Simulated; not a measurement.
# The perfect armchair graphene nanoribbon (N = 14, H edges), part 2 of 3

Aim: is the armchair graphene nanoribbon (N = 14, H edges) a metal or a semiconductor?

DFT PBE, plane waves, PAW; relaxation of a wire's period (the session's first sound run).

So far. Step 2 (Relaxation of atoms and period): The cell's length comes to 4.286 Å with spin left out.

## Step 3: Bands of the perfect wire

This step: DFT PBE, plane waves, PAW; bands of a perfect wire.

At the relaxed period the bands are computed along the axis; those that cross an energy going forward count the channels that a perfect wire would open there.

Contents of input.yaml:

```yaml
crystal:
  lattice:
    - [24.84, 0.0, 0.0]
    - [0.0, 7.0, 0.0]
    - [0.0, 0.0, 4.2856127338]
  atoms:
    - { symbol: C, position: [0.178473199, 0.5, 0.006866331] }
    - { symbol: C, position: [0.276547641, 0.5, 0.999856386] }
    - { symbol: C, position: [0.375954735, 0.5, 0.999928919] }
    - { symbol: C, position: [0.475192736, 0.5, 0.000232979] }
    - { symbol: C, position: [0.574461106, 0.5, 5.6713e-05] }
    - { symbol: C, position: [0.673629585, 0.5, 0.000663787] }
    - { symbol: C, position: [0.773002805, 0.5, 0.99903191] }
    - { symbol: C, position: [0.178473199, 0.5, 0.326467003] }
    - { symbol: C, position: [0.276547641, 0.5, 0.333476948] }
    - { symbol: C, position: [0.375954735, 0.5, 0.333404415] }
    - { symbol: C, position: [0.475192736, 0.5, 0.333100354] }
    - { symbol: C, position: [0.574461106, 0.5, 0.333276621] }
    - { symbol: C, position: [0.673629585, 0.5, 0.332669546] }
    - { symbol: C, position: [0.773002805, 0.5, 0.334301423] }
    - { symbol: H, position: [0.860089522, 0.5, 0.386778471] }
    - { symbol: H, position: [0.139910478, 0.5, 0.446554862] }
    - { symbol: C, position: [0.226997195, 0.5, 0.49903191] }
    - { symbol: C, position: [0.326370415, 0.5, 0.500663787] }
    - { symbol: C, position: [0.425538894, 0.5, 0.500056713] }
    - { symbol: C, position: [0.524807264, 0.5, 0.500232979] }
    - { symbol: C, position: [0.624045265, 0.5, 0.499928919] }
    - { symbol: C, position: [0.723452359, 0.5, 0.499856386] }
    - { symbol: C, position: [0.821526801, 0.5, 0.506866331] }
    - { symbol: C, position: [0.226997195, 0.5, 0.834301423] }
    - { symbol: C, position: [0.326370415, 0.5, 0.832669546] }
    - { symbol: C, position: [0.425538894, 0.5, 0.833276621] }
    - { symbol: C, position: [0.524807264, 0.5, 0.833100354] }
    - { symbol: C, position: [0.624045265, 0.5, 0.833404415] }
    - { symbol: C, position: [0.723452359, 0.5, 0.833476948] }
    - { symbol: C, position: [0.821526801, 0.5, 0.826467003] }
    - { symbol: H, position: [0.139910478, 0.5, 0.886778471] }
    - { symbol: H, position: [0.860089522, 0.5, 0.946554862] }
kpoints:
  mp_grid: { grid: [1, 1, 19] }
  band_path: { path: ["Γ", Z], npoints: 90 }
scf:
  occupations: { method: fermi_dirac, width: 0.05 }
hamiltonian:
  xc: pbe
output:
  dos: { e_range: [-5, 4] }
  write_potential: true
  write_density: true
  volumetric_format: npy
```

On the command line:

```bash
dft run input.yaml --threads 4 --pin off --max-ram 16384MiB --backend cpu --events-out ev --progress --plain --runs-dir out
```

Numbers of over 12 decimals in the logs are rounded to 6 here.

The log of the run:

```text
[...]
Crystal: 32 atoms, lattice volume = 745.182 Å³
Basis set: ecut = 420 eV, 14595 PW (Γ)
Bands: 90, of which v1, the nominal top of the filled ones, is band 58 counted from 1 (57 counted from 0)
Symmetry: 8 space group operations
[...]
k-points: 10 of 19
[...]
SCF iter   1: F=—  HF=-7089.590151 eV  |F-HF|=—  |Δ(HF+E_count)|=         —  Δρ=2.63e-3  dr2=1.52e-1  ethr=1.77e-3  ⟨swp⟩=9.6  Hψ=5240  notcnv=0  defer=176
[...]
SCF iter   8: F=-7089.558017 eV  HF=-7089.558017 eV  |F-HF|=1.32e-8  |Δ(HF+E_count)|=   5.06e-7  Δρ=2.39e-6  dr2=2.12e-8  ethr=8.62e-11  ⟨swp⟩=26.7  Hψ=6516  notcnv=0
SCF 1 converged in 8 iterations: F = -7089.558017 eV  dr2 = 2.12e-8
[...]
NSCF: frozen V_eff on 91 k-points
WARN: The output density's exchange-correlation potential varies sharply where the density is thin. Do not read a vacuum level from v_tot or v_xc, or from such a field of the output density. On a cell that repeats whose density bears no net charge and no dipole along the vacuum's axis use v_es (v_loc + v_h of the components); under efield.dipole_correction with no amplitude use v_es + v_field, which holds any externa [...]
SCF converged after 8 iterations
Free energy (F): -7089.558017 eV
[...]
Internal energy: -7089.552746 eV  (E = F + TS)
E sigma→0 (E₀):  -7089.555381 eV
Entropy (-TS):   -0.005271 eV (-0.165 meV/atom)
Fermi energy:    -0.210544 eV
[...]
--- Band table (eV; the first three rows and the last of 10) ---
  k-point 0: bands = [... 54 lower, -1.6786, -1.3107, -1.0125, -0.2807, -0.1404, 0.5457, 0.9041, 1.0700, ... 28 higher]
  k-point 1: bands = [... 54 lower, -1.8013, -1.3454, -1.1735, -0.6368, 0.2086, 0.7113, 0.9212, 1.2060, ... 28 higher]
  k-point 2: bands = [... 54 lower, -2.1120, -1.5482, -1.4342, -1.0581, 0.6097, 0.9723, 1.0876, 1.5573, ... 28 higher]
  k-point 9: bands = [... 54 lower, -3.3477, -3.1064, -2.7322, -2.6275, 1.6057, 1.7254, 2.2517, 2.5383, ... 28 higher]
```

Wall time 72 s (4 threads of Arm Neoverse V2, shared host); peak memory 3.4 GiB; 4.7 min of CPU time.

Reading the cycles: dr2 is the Hartree energy of the density residual (eV), the measure of convergence; HF is the Harris–Foulkes estimate of the energy, which meets the free energy F at convergence.

Numbers from this step:

* band gap: 0.1403 eV

The electronic bands at the labelled points (eV, zero at the Fermi level; v1 is the highest filled band, c1 the lowest empty one):

| point | v4 | v3 | v2 | v1 | c1 | c2 | c3 | c4 |
| --- | --- | --- | --- | --- | --- | --- | --- | --- |
| Γ | -1.47 | -1.10 | -0.80 | -0.07 | 0.07 | 0.76 | 1.11 | 1.28 |
| halfway | -2.56 | -2.21 | -1.99 | -1.76 | 1.50 | 1.85 | 1.92 | 2.59 |
| Z | -3.02 | -3.02 | -2.47 | -2.47 | 1.87 | 1.87 | 2.60 | 2.60 |

The gap is 0.140 eV, with spin left out.

The path shows a direct gap of 0.14 eV (valence top at Γ, conduction bottom at Γ).

## Step 4: Strain along the wire, period over the relaxed period 0.96, k-mesh 1×1×15

This step: DFT PBE, plane waves, PAW; relaxation at a fixed period.

The period is set to 0.96 times the relaxed one and the atoms relax within it: strain changes bond lengths and angles, which shifts the bands against each other. Against the first PBE run of this kind, the mesh along the wire has 15 points against 19.

The cell differs from the one that the last finished run ended in (c 4.286 → 4.114 Å).

Edit input.yaml of step 3 so:

```diff
@@ -4,3 +4,3 @@
     - [0.0, 7.0, 0.0]
-    - [0.0, 0.0, 4.2856127338]
+    - [0.0, 0.0, 4.1141882245]
   atoms:
@@ -39,3 +39,3 @@
 kpoints:
-  mp_grid: { grid: [1, 1, 19] }
+  mp_grid: { grid: [1, 1, 15] }
   band_path: { path: ["Γ", Z], npoints: 90 }
@@ -45,6 +45,6 @@
   xc: pbe
+relax:
+  max_steps: 40
+  f_tol: 0.02
 output:
-  dos: { e_range: [-5, 4] }
-  write_potential: true
-  write_density: true
-  volumetric_format: npy
+  stress: true
```

The log of the run:

```text
Warning: output.stress: scf.convergence.dr2_threshold = 1e-7 eV (the SCF's general default) is looser than the 3.2e-9 eV advised for a printed stress (1e-10 eV for each atom of the cell: 32). What an SCF threshold leaves in a stress goes as its square root, and in the free energy as the threshold itself, and one threshold admits the most on a small cell: [figures from the program's tests cut] Every solve of this run  [...]
[...]
Crystal: 32 atoms, lattice volume = 715.375 Å³
Basis set: ecut = 420 eV, 13957 PW (Γ), exchange–correlation on 360×96×60 points (8 copies of the dense FFT grid, shifted against one another)
Bands: 90, of which v1, the nominal top of the filled ones, is band 58 counted from 1 (57 counted from 0)
Symmetry: 8 space group operations
[...]
k-points: 8 of 15
[...]
SCF iter   1: F=—  HF=-7088.118767 eV  |F-HF|=—  |Δ(HF+E_count)|=         —  Δρ=2.41e-3  dr2=1.21e-1  ethr=1.77e-3  ⟨swp⟩=10.8  Hψ=4344  notcnv=0  defer=134
[...]
SCF iter   7: F=-7088.101298 eV  HF=-7088.101298 eV  |F-HF|=7.42e-8  |Δ(HF+E_count)|=   2.75e-5  Δρ=1.54e-5  dr2=1.76e-6  ethr=8.62e-9  ⟨swp⟩=4.0  Hψ=2117  notcnv=0
SCF 1 converged in 7 iterations: F = -7088.101298 eV  dr2 = 1.76e-6
[...]
relax step   1: F+E_penalty+E_count = -7088.10129763 eV  Δ(F+E_penalty+E_count) = +0.000e0 eV  max|allowed force component| = 1.696e0 eV/Å  Δτ_max = 0.0000 Å  (7 SCF iters, dr2 threshold 1.00e-5 eV, accepted)
[...]
SCF iter   7: F=-7088.267100 eV  HF=-7088.267101 eV  |F-HF|=6.70e-7  |Δ(HF+E_count)|=   6.35e-6  Δρ=1.13e-5  dr2=1.26e-6  ethr=5.34e-8  ⟨swp⟩=4.0  Hψ=1867  notcnv=0
SCF 2 converged in 7 iterations: F = -7088.267100 eV  dr2 = 1.26e-6
[...]
relax step   2: F+E_penalty+E_count = -7088.26710004 eV  Δ(F+E_penalty+E_count) = -1.658e-1 eV  max|allowed force component| = 4.066e-1 eV/Å  Δτ_max = 0.0578 Å  (7 SCF iters, dr2 threshold 1.00e-4 eV, accepted)
SCF iter   1: F=—  HF=-7088.299835 eV  |F-HF|=—  |Δ(HF+E_count)|=         —  Δρ=3.23e-3  dr2=3.51e-2  ethr=3.34e-4  ⟨swp⟩=3.6  Hψ=1494  notcnv=0  defer=200
[...]
SCF iter   7: F=-7088.290748 eV  HF=-7088.290748 eV  |F-HF|=7.37e-8  |Δ(HF+E_count)|=   1.26e-6  Δρ=6.19e-6  dr2=1.82e-7  ethr=8.91e-9  ⟨swp⟩=4.0  Hψ=1952  notcnv=0
SCF 3 converged in 7 iterations: F = -7088.290748 eV  dr2 = 1.82e-7
[...]
relax step   3: F+E_penalty+E_count = -7088.29074782 eV  Δ(F+E_penalty+E_count) = -2.365e-2 eV  max|allowed force component| = 7.089e-2 eV/Å  Δτ_max = 0.0249 Å  (7 SCF iters, dr2 threshold 1.03e-5 eV, accepted)
SCF iter   1: F=—  HF=-7088.290830 eV  |F-HF|=—  |Δ(HF+E_count)|=         —  Δρ=3.13e-4  dr2=3.41e-4  ethr=2.77e-6  ⟨swp⟩=2.5  Hψ=1362  notcnv=0  defer=200
[...]
SCF iter   6: F=-7088.291080 eV  HF=-7088.291080 eV  |F-HF|=7.05e-9  |Δ(HF+E_count)|=   1.26e-8  Δρ=1.83e-6  dr2=1.96e-8  ethr=8.62e-11  ⟨swp⟩=4.0  Hψ=2002  notcnv=0
SCF 4 converged in 6 iterations: F = -7088.291080 eV  dr2 = 1.96e-8
relax step   4: F+E_penalty+E_count = -7088.29108023 eV  Δ(F+E_penalty+E_count) = -3.324e-4 eV  max|allowed force component| = 9.286e-3 eV/Å  Δτ_max = 0.0029 Å  (6 SCF iters, accepted)
[...]
the band table was solved once a step of the walk had ended and its energy, with any forces and stress, was formed, with the checks that follow a solve (5397 applications of the Hamiltonian). They found nothing against the state; the energy, forces and stress were not computed again (output.eigenvalues in the input reference)
[...]
SCF converged after 6 iterations
Free energy (F): -7088.291080 eV
[...]
Internal energy: -7088.290889 eV  (E = F + TS)
E sigma→0 (E₀):  -7088.290985 eV
Entropy (-TS):   -0.000191 eV (-0.006 meV/atom)
Fermi energy:    0.058586 eV
[...]
--- Forces (eV/Å), atoms counted from 1 ---
  atom   1  C     -0.00809597     0.00000000     0.00765304
  atom   2  C     -0.00037023     0.00000000    -0.00053097
  atom   3  C     -0.00009179     0.00000000    -0.00062850
  atom   4  C      0.00062941     0.00000000    -0.00184378
  atom   5  C      0.00026761    -0.00000000    -0.00213243
  atom   6  C     -0.00150434    -0.00000000    -0.00490974
  atom   7  C      0.00165627     0.00000000    -0.00745349
  atom   8  C     -0.00809597     0.00000000    -0.00765304
  atom   9  C     -0.00037023    -0.00000000     0.00053097
  atom  10  C     -0.00009179    -0.00000000     0.00062850
  atom  11  C      0.00062941     0.00000000     0.00184378
  atom  12  C      0.00026761    -0.00000000     0.00213243
  atom  13  C     -0.00150434     0.00000000     0.00490974
  atom  14  C      0.00165627    -0.00000000     0.00745349
  atom  15  H     -0.00928578     0.00000000     0.00449420
  atom  16  H      0.00928578     0.00000000    -0.00449420
  atom  17  C     -0.00165627     0.00000000    -0.00745349
  atom  18  C      0.00150434     0.00000000    -0.00490974
  atom  19  C     -0.00026761     0.00000000    -0.00213243
  atom  20  C     -0.00062941     0.00000000    -0.00184378
  atom  21  C      0.00009179    -0.00000000    -0.00062850
  atom  22  C      0.00037023    -0.00000000    -0.00053097
  atom  23  C      0.00809597     0.00000000     0.00765304
  atom  24  C     -0.00165627    -0.00000000     0.00745349
  atom  25  C      0.00150434     0.00000000     0.00490974
  atom  26  C     -0.00026761     0.00000000     0.00213243
  atom  27  C     -0.00062941     0.00000000     0.00184378
  atom  28  C      0.00009179     0.00000000     0.00062850
  atom  29  C      0.00037023     0.00000000     0.00053097
  atom  30  C      0.00809597     0.00000000    -0.00765304
  atom  31  H      0.00928578     0.00000000     0.00449420
  atom  32  H     -0.00928578     0.00000000    -0.00449420
  max |Σ_I F_I| component: 8.67e-18 eV/Å
--- Stress (GPa, compression-positive) ---
       -0.008402       0.000000       0.000000
        0.000000       0.127918       0.000000
        0.000000       0.000000      14.069740
  P = ⅓ Tr σ = 4.7298 GPa (47.298 kbar)
--- Band table (eV; the first three rows and the last of 8) ---
  k-point 0: bands = [... 54 lower, -1.3349, -1.1638, -0.5043, -0.2536, 0.3706, 0.6740, 1.2997, 1.3945, ... 28 higher]
  k-point 1: bands = [... 54 lower, -1.3995, -1.3754, -0.8273, -0.5635, 0.6585, 0.9940, 1.3973, 1.5509, ... 28 higher]
  k-point 2: bands = [... 54 lower, -1.9309, -1.5037, -1.4147, -1.0755, 1.1098, 1.4171, 1.5786, 2.1279, ... 28 higher]
  k-point 7: bands = [... 54 lower, -3.3513, -3.0190, -2.7379, -2.5958, 1.7924, 1.9526, 2.4032, 2.7875, ... 28 higher]
--- Relaxed structure (4 steps of the walk, 4 accepted, 0 SCFs on fresh bases) ---
  F+E_penalty+E_count = -7088.29108023 eV   max|allowed force component| = 9.286e-3 eV/Å
  atoms:
    - { symbol: C, position: [0.175452, 0.500000, 0.00304377] }
    - { symbol: C, position: [0.274734, 0.500000, 0.998126] }
    - { symbol: C, position: [0.374985, 0.500000, 0.998523] }
    - { symbol: C, position: [0.474957, 0.500000, -0.00124906] }
    - { symbol: C, position: [0.575066, 0.500000, -0.00167156] }
    - { symbol: C, position: [0.675081, 0.500000, -0.000890041] }
    - { symbol: C, position: [0.775146, 0.500000, 0.997433] }
    - { symbol: C, position: [0.175452, 0.500000, 0.330290] }
    - { symbol: C, position: [0.274734, 0.500000, 0.335207] }
    - { symbol: C, position: [0.374985, 0.500000, 0.334810] }
    - { symbol: C, position: [0.474957, 0.500000, 0.334582] }
    - { symbol: C, position: [0.575066, 0.500000, 0.335005] }
    - { symbol: C, position: [0.675081, 0.500000, 0.334223] }
    - { symbol: C, position: [0.775146, 0.500000, 0.335901] }
    - { symbol: H, position: [0.862660, 0.500000, 0.375123] }
    - { symbol: H, position: [0.137340, 0.500000, 0.458210] }
    - { symbol: C, position: [0.224854, 0.500000, 0.497433] }
    - { symbol: C, position: [0.324919, 0.500000, 0.499110] }
    - { symbol: C, position: [0.424934, 0.500000, 0.498328] }
    - { symbol: C, position: [0.525043, 0.500000, 0.498751] }
    - { symbol: C, position: [0.625015, 0.500000, 0.498523] }
    - { symbol: C, position: [0.725266, 0.500000, 0.498126] }
    - { symbol: C, position: [0.824548, 0.500000, 0.503044] }
    - { symbol: C, position: [0.224854, 0.500000, 0.835901] }
    - { symbol: C, position: [0.324919, 0.500000, 0.834223] }
    - { symbol: C, position: [0.424934, 0.500000, 0.835005] }
    - { symbol: C, position: [0.525043, 0.500000, 0.834582] }
    - { symbol: C, position: [0.625015, 0.500000, 0.834810] }
    - { symbol: C, position: [0.725266, 0.500000, 0.835207] }
    - { symbol: C, position: [0.824548, 0.500000, 0.830290] }
    - { symbol: H, position: [0.137340, 0.500000, 0.875123] }
    - { symbol: H, position: [0.862660, 0.500000, 0.958210] }
```

It took 82 s on 4 threads; peak memory 3.4 GiB; 5.4 min of CPU time.

Relaxation path:

| step | energy less that of the first step (eV) | largest force component (eV/Å) |
| --- | --- | --- |
| 1 | 0.0000 | 1.6961 |
| 2 | -0.1658 | 0.4066 |
| 3 | -0.1895 | 0.0709 |
| 4 | -0.1898 | 0.0093 |

The run keeps the 8 symmetry operations that it works with, so distortions that break them were not tested.

The atoms that moved most (Å):

| atom | dx | dy | dz | length |
| --- | --- | --- | --- | --- |
| H32 | 0.064 | 0.000 | 0.048 | 0.080 |
| H16 | -0.064 | 0.000 | 0.048 | 0.080 |
| H15 | 0.064 | 0.000 | -0.048 | 0.080 |
| H31 | -0.064 | 0.000 | -0.048 | 0.080 |
| C23 | 0.075 | 0.000 | -0.016 | 0.077 |
| C1 | -0.075 | 0.000 | -0.016 | 0.077 |
| C30 | 0.075 | 0.000 | 0.016 | 0.077 |
| C8 | -0.075 | 0.000 | 0.016 | 0.077 |

Final coordinates:

```cif
data_structure
_symmetry_space_group_name_H-M 'P 1'
_symmetry_Int_Tables_number 1
_cell_length_a 24.8400
_cell_length_b 7.0000
_cell_length_c 4.1142
_cell_angle_alpha 90.000
_cell_angle_beta 90.000
_cell_angle_gamma 90.000
_cell_volume 715.38
loop_
_atom_site_label
_atom_site_type_symbol
_atom_site_fract_x
_atom_site_fract_y
_atom_site_fract_z
_atom_site_occupancy
C1 C 0.17545 0.50000 0.00304 1
C2 C 0.27473 0.50000 0.99813 1
C3 C 0.37498 0.50000 0.99852 1
C4 C 0.47496 0.50000 0.99875 1
C5 C 0.57507 0.50000 0.99833 1
C6 C 0.67508 0.50000 0.99911 1
C7 C 0.77515 0.50000 0.99743 1
C8 C 0.17545 0.50000 0.33029 1
C9 C 0.27473 0.50000 0.33521 1
C10 C 0.37498 0.50000 0.33481 1
C11 C 0.47496 0.50000 0.33458 1
C12 C 0.57507 0.50000 0.33500 1
C13 C 0.67508 0.50000 0.33422 1
C14 C 0.77515 0.50000 0.33590 1
H15 H 0.86266 0.50000 0.37512 1
H16 H 0.13734 0.50000 0.45821 1
C17 C 0.22485 0.50000 0.49743 1
C18 C 0.32492 0.50000 0.49911 1
C19 C 0.42493 0.50000 0.49833 1
C20 C 0.52504 0.50000 0.49875 1
C21 C 0.62502 0.50000 0.49852 1
C22 C 0.72527 0.50000 0.49813 1
C23 C 0.82455 0.50000 0.50304 1
C24 C 0.22485 0.50000 0.83590 1
C25 C 0.32492 0.50000 0.83422 1
C26 C 0.42493 0.50000 0.83500 1
C27 C 0.52504 0.50000 0.83458 1
C28 C 0.62502 0.50000 0.83481 1
C29 C 0.72527 0.50000 0.83521 1
C30 C 0.82455 0.50000 0.83029 1
H31 H 0.13734 0.50000 0.87512 1
H32 H 0.86266 0.50000 0.95821 1
```

Numbers from this step:

```yaml
energy_at_zero_smearing: -7088.2910 eV
band_gap: 0.6242 eV
```

The electronic bands at the labelled points (eV, zero at the Fermi level; v1 is the highest filled band, c1 the lowest empty one):

| point | v4 | v3 | v2 | v1 | c1 | c2 | c3 | c4 |
| --- | --- | --- | --- | --- | --- | --- | --- | --- |
| Γ | -1.39 | -1.22 | -0.56 | -0.31 | 0.31 | 0.62 | 1.24 | 1.34 |
| halfway | -2.59 | -2.48 | -2.08 | -1.96 | 1.51 | 1.85 | 1.94 | 2.61 |
| Z | -3.25 | -3.25 | -2.72 | -2.72 | 1.80 | 1.80 | 2.53 | 2.53 |

The gap is 0.624 eV, against 0.140 eV under PBE at the relaxed period.

[end of part 2 of 3]

[Logs are printed without paths, hosts, clocks, repeated set-up lines and the standing remarks that a program may print on its own settings, such as how far it seeks lower states.]

[Hosts, paths, dates, database ids (printed as entryN), source tags and the programs' standing remarks are cut or masked in the printed files.]
